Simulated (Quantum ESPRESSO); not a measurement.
# PbS (Fm-3m): a volume series of phonon spectra, part 2 of 6

Wanted: mode Grüneisen parameters of PbS and a free-energy fit over volumes.

Quantum ESPRESSO 7.5; DFT LDA, scalar-relativistic, plane waves, PseudoDojo norm-conserving pseudopotentials.

So far. Step 2 (A first coarse run): The start is under -2.7 GPa at this level and looks like an insulator or semiconductor on this mesh.

The database entry behind the starting cell differs from later determinations by our own check (about 0.1 % short), so it need not match the best structure at ambient conditions.

### Step 3. Finding the static equilibrium

Phonons are second derivatives about a minimum, so cell and atoms are relaxed first, inside the symmetry of the start.

Input file relax.in:

```
 &control
    calculation='vc-relax',
    prefix='x',
    outdir='./tmp',
    pseudo_dir='./pseudo',
    tprnfor=.true.,
    tstress=.true.,
    forc_conv_thr=2.0d-05,
    etot_conv_thr=1.0d-07,
    nstep=40,
 /
 &system
    ibrav=0,
    nat=2,
    ntyp=2,
    ecutwfc=56.0,
    occupations='smearing',
    smearing='gaussian',
    degauss=0.002,
 /
 &electrons
    conv_thr=1.0d-11,
    mixing_beta=0.7,
    electron_maxstep=100,
 /
 &ions
 /
 &cell
    press_conv_thr=0.1,
 /
ATOMIC_SPECIES
 Pb    207.2000  Pb.upf
 S      32.0600  S.upf
CELL_PARAMETERS angstrom
     0.000000000    2.965750000    2.965750000
     2.965750000    0.000000000    2.965750000
     2.965750000    2.965750000    0.000000000
ATOMIC_POSITIONS crystal
 Pb     0.000000000   0.000000000   0.000000000
 S      0.500000000   0.500000000   0.500000000
K_POINTS automatic
 10 10 10 0 0 0
```

The run is started by

```bash
OMP_NUM_THREADS=1 mpirun -n 4 pw.x -nk 4 -in relax.in > relax.out
```

The log of the run:

```text
[banner, memory and clock lines left out]
Program PWSCF v.7.5

     Message from routine setup:
     using ibrav=0 with symmetry is DISCOURAGED, use correct ibrav instead

     G-vector sticks info

     bravais-lattice index     =            0
     lattice parameter (alat)  =       7.9259  a.u.
     unit-cell volume          =     352.0710 (a.u.)^3
     number of atoms/cell      =            2
     number of atomic types    =            2
     number of electrons       =        20.00
     number of Kohn-Sham states=           14
     kinetic-energy cutoff     =      56.0000  Ry
     charge density cutoff     =     224.0000  Ry
     scf convergence threshold =      1.0E-11
     mixing beta               =       0.7000
     number of iterations used =            8  plain     mixing
     energy convergence thresh.=      1.0E-07
     force convergence thresh. =      2.0E-05
     press convergence thresh. =      1.0E-01
     Exchange-correlation= SLA  PW   NOGX NOGC
                           (   1   4   0   0   0   0   0)
     nstep                     =           40

     celldm(1)=   7.925897  celldm(2)=   0.000000  celldm(3)=   0.000000
     celldm(4)=   0.000000  celldm(5)=   0.000000  celldm(6)=   0.000000

     crystal axes: (cart. coord. in units of alat)
               a(1) = (   0.000000   0.707107   0.707107 )
               a(2) = (   0.707107   0.000000   0.707107 )
               a(3) = (   0.707107   0.707107   0.000000 )

     reciprocal axes: (cart. coord. in units 2 pi/alat)
               b(1) = ( -0.707107  0.707107  0.707107 )
               b(2) = (  0.707107 -0.707107  0.707107 )
               b(3) = (  0.707107  0.707107 -0.707107 )

     PseudoPot. # 1 for Pb read from file:
     ./pseudo/Pb.upf
     Pseudo is Norm-conserving + core correction, Zval = 14.0
     Using radial grid of 1638 points,  6 beta functions with:
                l(1) =   0
                l(2) =   0
                l(3) =   1
                l(4) =   1
                l(5) =   2
                l(6) =   2

     PseudoPot. # 2 for S  read from file:
     ./pseudo/S.upf
     Pseudo is Norm-conserving + core correction, Zval =  6.0
     Using radial grid of 1132 points,  6 beta functions with:
                l(1) =   0
                l(2) =   0
                l(3) =   1
                l(4) =   1
                l(5) =   2
                l(6) =   2

     atomic species   valence    mass     pseudopotential
     Pb               14.00   207.20000     Pb( 1.00)
     S                 6.00    32.06000     S ( 1.00)

     48 Sym. Ops., with inversion, found

   Cartesian axes

     site n.     atom                  positions (alat units)
         1        Pb     tau(   1) = (   0.0000000   0.0000000   0.0000000  )
         2        S      tau(   2) = (   0.7071068   0.7071068   0.7071068  )

     number of k points=    47  Gaussian smearing, width (Ry)=  0.0020
                       cart. coord. in units 2pi/alat
        k(    1) = (   0.0000000   0.0000000   0.0000000), wk =   0.0020000
        k(    2) = (   0.0707107   0.0707107  -0.0707107), wk =   0.0160000
        k(    3) = (   0.1414214   0.1414214  -0.1414214), wk =   0.0160000
        k(    4) = (   0.2121320   0.2121320  -0.2121320), wk =   0.0160000
        k(    5) = (   0.2828427   0.2828427  -0.2828427), wk =   0.0160000
        k(    6) = (  -0.3535534  -0.3535534   0.3535534), wk =   0.0080000
        k(    7) = (   0.1414214  -0.0000000   0.0000000), wk =   0.0120000
        k(    8) = (   0.2121320   0.0707107  -0.0707107), wk =   0.0480000
        k(    9) = (   0.2828427   0.1414214  -0.1414214), wk =   0.0480000
        k(   10) = (   0.3535534   0.2121320  -0.2121320), wk =   0.0480000
        k(   11) = (  -0.2828427  -0.4242641   0.4242641), wk =   0.0480000
        k(   12) = (  -0.2121320  -0.3535534   0.3535534), wk =   0.0480000
        k(   13) = (  -0.1414214  -0.2828427   0.2828427), wk =   0.0480000
        k(   14) = (  -0.0707107  -0.2121320   0.2121320), wk =   0.0480000
        k(   15) = (   0.0000000  -0.1414214   0.1414214), wk =   0.0240000
        k(   16) = (   0.2828427  -0.0000000   0.0000000), wk =   0.0120000
[...]
Dense  grid:    19891 G-vectors     FFT dimensions: (  40,  40,  40)

     Initial potential from superposition of free atoms

     starting charge      19.9983, renormalised to      20.0000
     Starting wfcs are   13 randomized atomic wfcs +    1 random wfcs

     per-process dynamical memory:    22.6 Mb

     Self-consistent Calculation

     iteration #  1     ecut=    56.00 Ry     beta= 0.70
     Davidson diagonalization with overlap
     ethr =  1.00E-02,  avg # of iterations =  3.7

     Threshold (ethr) on eigenvalues was too large:
     Diagonalizing with lowered threshold

     Davidson diagonalization with overlap
     ethr =  5.76E-04,  avg # of iterations =  1.5

     total energy              =    -162.66780779 Ry
     estimated scf accuracy    <       0.11194581 Ry

     iteration #  2     ecut=    56.00 Ry     beta= 0.70
     Davidson diagonalization with overlap
     ethr =  5.60E-04,  avg # of iterations =  2.1

     total energy              =    -162.69502651 Ry
     estimated scf accuracy    <       0.10297791 Ry

     iteration #  3     ecut=    56.00 Ry     beta= 0.70
     Davidson diagonalization with overlap
     ethr =  5.15E-04,  avg # of iterations =  2.0

     total energy              =    -162.71633818 Ry
     estimated scf accuracy    <       0.00050911 Ry

     iteration #  4     ecut=    56.00 Ry     beta= 0.70
     Davidson diagonalization with overlap
     ethr =  2.55E-06,  avg # of iterations =  5.3

     total energy              =    -162.71650387 Ry
     estimated scf accuracy    <       0.00002692 Ry

     iteration #  5     ecut=    56.00 Ry     beta= 0.70
     Davidson diagonalization with overlap
     ethr =  1.35E-07,  avg # of iterations =  2.4

     total energy              =    -162.71650099 Ry
     estimated scf accuracy    <       0.00000953 Ry

     iteration #  6     ecut=    56.00 Ry     beta= 0.70
     Davidson diagonalization with overlap
     ethr =  4.77E-08,  avg # of iterations =  2.0

     total energy              =    -162.71650312 Ry
     estimated scf accuracy    <       0.00000106 Ry

     iteration #  7     ecut=    56.00 Ry     beta= 0.70
     Davidson diagonalization with overlap
     ethr =  5.28E-09,  avg # of iterations =  2.0

     total energy              =    -162.71650344 Ry
     estimated scf accuracy    <       0.00000014 Ry

     iteration #  8     ecut=    56.00 Ry     beta= 0.70
[...]
Cartesian axes

     site n.     atom                  positions (alat units)
         1        Pb     tau(   1) = (  -0.0000000  -0.0000000  -0.0000000  )
         2        S      tau(   2) = (   0.6969316   0.6969316   0.6969316  )

     number of k points=    47  Gaussian smearing, width (Ry)=  0.0020
                       cart. coord. in units 2pi/alat
[...]
k(   40) = (  -0.0000000  -0.2869722   0.4304583), wk =   0.0480000
        k(   41) = (  -0.1434861  -0.5739444   0.7174306), wk =   0.0480000
        k(   42) = (  -0.0717431  -0.5022014   0.6456875), wk =   0.0960000
        k(   43) = (  -0.0000000  -0.4304583   0.5739444), wk =   0.0480000
        k(   44) = (  -0.7174306   0.1434861  -0.0000000), wk =   0.0240000
        k(   45) = (  -0.1434861  -0.4304583   0.7174306), wk =   0.0480000
        k(   46) = (  -0.0717431  -0.3587153   0.6456875), wk =   0.0480000
        k(   47) = (  -0.7174306   0.2869722  -0.0000000), wk =   0.0240000

     Dense  grid:    19195 G-vectors     FFT dimensions: (  40,  40,  40)

     Initial potential from superposition of free atoms

     starting charge      19.9983, renormalised to      20.0000
     Starting wfcs are   13 randomized atomic wfcs +    1 random wfcs

     per-process dynamical memory:    23.4 Mb

     Self-consistent Calculation

[...]
c_bands:  1 eigenvalues not converged
     c_bands:  1 eigenvalues not converged
[...]
total energy              =    -162.71775428 Ry
[...]
iteration #  4     ecut=    56.00 Ry     beta= 0.70
     Davidson diagonalization with overlap
     ethr =  1.98E-06,  avg # of iterations =  3.6

     total energy              =    -162.71785894 Ry
     estimated scf accuracy    <       0.00002861 Ry

     iteration #  5     ecut=    56.00 Ry     beta= 0.70
     Davidson diagonalization with overlap
     ethr =  1.43E-07,  avg # of iterations =  2.2

     total energy              =    -162.71785707 Ry
     estimated scf accuracy    <       0.00000801 Ry

     iteration #  6     ecut=    56.00 Ry     beta= 0.70
     Davidson diagonalization with overlap
     ethr =  4.01E-08,  avg # of iterations =  2.0

     total energy              =    -162.71785932 Ry
     estimated scf accuracy    <       0.00000059 Ry

     iteration #  7     ecut=    56.00 Ry     beta= 0.70
     Davidson diagonalization with overlap
     ethr =  2.95E-09,  avg # of iterations =  2.1

     total energy              =    -162.71785947 Ry
     estimated scf accuracy    <          1.7E-09 Ry

     iteration #  8     ecut=    56.00 Ry     beta= 0.70
     Davidson diagonalization with overlap
     ethr =  8.46E-12,  avg # of iterations =  4.6

     total energy              =    -162.71785947 Ry
     estimated scf accuracy    <          5.2E-11 Ry

     iteration #  9     ecut=    56.00 Ry     beta= 0.70
     Davidson diagonalization with overlap
     ethr =  2.58E-13,  avg # of iterations =  2.3

     total energy              =    -162.71785947 Ry
     estimated scf accuracy    <          2.4E-11 Ry

     iteration # 10     ecut=    56.00 Ry     beta= 0.70
     Davidson diagonalization with overlap
     ethr =  1.20E-13,  avg # of iterations =  2.0

     total energy              =    -162.71785947 Ry
     estimated scf accuracy    <          1.2E-13 Ry

     iteration # 11     ecut=    56.00 Ry     beta= 0.70
     Davidson diagonalization with overlap
     ethr =  1.00E-13,  avg # of iterations =  1.0

     End of self-consistent calculation

          k = 0.0000 0.0000 0.0000 (  2421 PWs)   bands (ev):

[...]
k = 0.1435-0.0000 0.0000 (  2381 PWs)   bands (ev):

[...]
k = 0.2870 0.1435-0.1435 (  2393 PWs)   bands (ev):

[...]
k = 0.3587 0.2152-0.2152 (  2395 PWs)   bands (ev):

[...]
k = 0.0000-0.1435 0.1435 (  2387 PWs)   bands (ev):

[...]
k = 0.2870-0.0000 0.0000 (  2385 PWs)   bands (ev):

[...]
k = 0.3587 0.0717-0.0717 (  2390 PWs)   bands (ev):

[...]
k = 0.4305 0.1435-0.1435 (  2374 PWs)   bands (ev):

[...]
k = 0.0000-0.2870 0.2870 (  2401 PWs)   bands (ev):

[...]
k = 0.4305-0.0000 0.0000 (  2393 PWs)   bands (ev):

[...]
k = 0.5022 0.0717-0.0717 (  2393 PWs)   bands (ev):

[...]
k = 0.5739-0.0000 0.0000 (  2369 PWs)   bands (ev):

[...]
k = 0.0000-0.5739 0.5739 (  2380 PWs)   bands (ev):

[...]
k =-0.7174 0.0000 0.0000 (  2402 PWs)   bands (ev):

[...]
k = 0.2870 0.1435-0.0000 (  2390 PWs)   bands (ev):

[...]
k = 0.3587 0.2152-0.0717 (  2383 PWs)   bands (ev):

[...]
k = 0.4305 0.1435-0.0000 (  2391 PWs)   bands (ev):

[...]
k =-0.1435-0.4305 0.5739 (  2384 PWs)   bands (ev):

[...]
k =-0.0717-0.3587 0.5022 (  2376 PWs)   bands (ev):

[...]
k =-0.0000-0.2870 0.4305 (  2384 PWs)   bands (ev):

    -7.7606  -7.6973  -7.6834  -7.6504  -7.6444  -3.4962   0.6821   5.1053
[...]
k =-0.1435-0.5739 0.7174 (  2392 PWs)   bands (ev):

    -7.8391  -7.7110  -7.6650  -7.6308  -7.6242  -3.1717   1.1819   4.4684
[...]
k =-0.0717-0.5022 0.6457 (  2381 PWs)   bands (ev):

    -7.8363  -7.7001  -7.6724  -7.6400  -7.6204  -2.9797   0.9513   4.0567
[...]
k =-0.0000-0.4305 0.5739 (  2376 PWs)   bands (ev):

    -7.8135  -7.6873  -7.6785  -7.6553  -7.6247  -2.9822   0.6684   4.1751
     5.3482   7.5063  11.4092  13.1427  13.8756  16.1761

          k =-0.7174 0.1435-0.0000 (  2384 PWs)   bands (ev):

    -7.8640  -7.7136  -7.6599  -7.6274  -7.6165  -2.9338   1.3501   3.6281
     5.1414   6.1444  12.8750  13.5801  14.5222  15.2540

          k =-0.1435-0.4305 0.7174 (  2386 PWs)   bands (ev):

    -7.8099  -7.6866  -7.6854  -7.6518  -7.6245  -3.0748   0.7328   4.7368
     4.8165   7.7361  11.2376  13.3516  13.5118  16.3593

          k =-0.0717-0.3587 0.6457 (  2390 PWs)   bands (ev):

    -7.8149  -7.6869  -7.6699  -7.6692  -7.6204  -2.9608   0.7133   4.4922
     4.6084   8.0087  10.9866  13.5383  13.6477  17.1140

          k =-0.7174 0.2870-0.0000 (  2366 PWs)   bands (ev):

    -7.8315  -7.6880  -7.6779  -7.6550  -7.6165  -2.9069   0.9167   4.0348
     4.6033   7.6425  11.5673  13.3860  14.0002  16.4334

     the Fermi energy is     9.1745 ev

!    total energy              =    -162.71785947 Ry
     estimated scf accuracy    <          8.7E-16 Ry
     smearing contrib. (-TS)   =      -0.00000119 Ry
     internal energy E=F+TS    =    -162.71785828 Ry

     The total energy is F=E-TS. E is the sum of the following terms:
     one-electron contribution =     -33.62265919 Ry
     hartree contribution      =      29.60008917 Ry
     xc contribution           =     -45.84168838 Ry
     ewald contribution        =    -112.85359988 Ry

     convergence has been achieved in  11 iterations

     Forces acting on atoms (cartesian axes, Ry/au):

     atom    1 type  1   force =     0.00000000    0.00000000   -0.00000000
     atom    2 type  2   force =    -0.00000000   -0.00000000    0.00000000

     Total force =     0.000000     Total SCF correction =     0.000000

     Computing stress (Cartesian axis) and pressure

          total   stress  (Ry/bohr**3)                   (kbar)     P=        0.03
   0.00000020  -0.00000000  -0.00000000            0.03       -0.00       -0.00
  -0.00000000   0.00000020  -0.00000000           -0.00        0.03       -0.00
  -0.00000000  -0.00000000   0.00000020           -0.00       -0.00        0.03

     XML data file, charge density, pseudopotentials, collected wavefunctions
```

The job ended after 46 s (4 MPI ranks of Arm Neoverse V1, shared host; 3 min of CPU time).

The steps of the relaxation:

| step | energy less that of the first step (eV) | largest force (eV/Å) | volume (Å³) |
| --- | --- | --- | --- |
| 1 | 0.0000 | 0.0000 | 52.17 |
| 2 | -0.0094 | 0.0000 | 51.49 |
| 3 | -0.0174 | 0.0000 | 50.48 |
| 4 | -0.0185 | 0.0000 | 49.93 |
| 5 | -0.0185 | 0.0000 | 49.95 |
| 6 | -0.0185 | 0.0000 | 49.95 |
| 7 | -0.0184 | 0.0000 | 49.95 |

| conventional cell, symmetrised | before | after | change |
| --- | --- | --- | --- |
| a (Å) | 5.931 | 5.846 | -1.4 % |
| b (Å) | 5.931 | 5.846 | -1.4 % |
| c (Å) | 5.931 | 5.846 | -1.4 % |
| volume (Å³/atom) | 26.09 | 24.98 | -4.3 % |

The relaxed structure:

```
CELL_PARAMETERS angstrom
0.00000 2.92307 2.92307
2.92307 0.00000 2.92307
2.92307 2.92307 0.00000
ATOMIC_POSITIONS crystal
Pb 0.00000 0.00000 0.00000
S 0.50000 0.50000 0.50000
```

Numbers from this step:

```yaml
volume_per_atom: 24.98 Å³
pressure: 0.003000 GPa
gap_on_the_k_mesh: 0.07750 eV
```

After the last step pw.x solved the final cell once more on a basis chosen for it, which moves the energy without moving the atoms.

[end of part 2 of 6]

[Logs are printed without paths, hosts, clocks, repeated set-up lines and the standing remarks that a program may print on its own settings, such as how far it seeks lower states.]

[Hosts, paths, dates, database ids (printed as entryN), source tags and the programs' standing remarks are cut or masked in the printed files.]

[A step with changed settings may run another functional than the one named; its input shows which.]

[Of the runs on displaced cells, only some may be shown.]
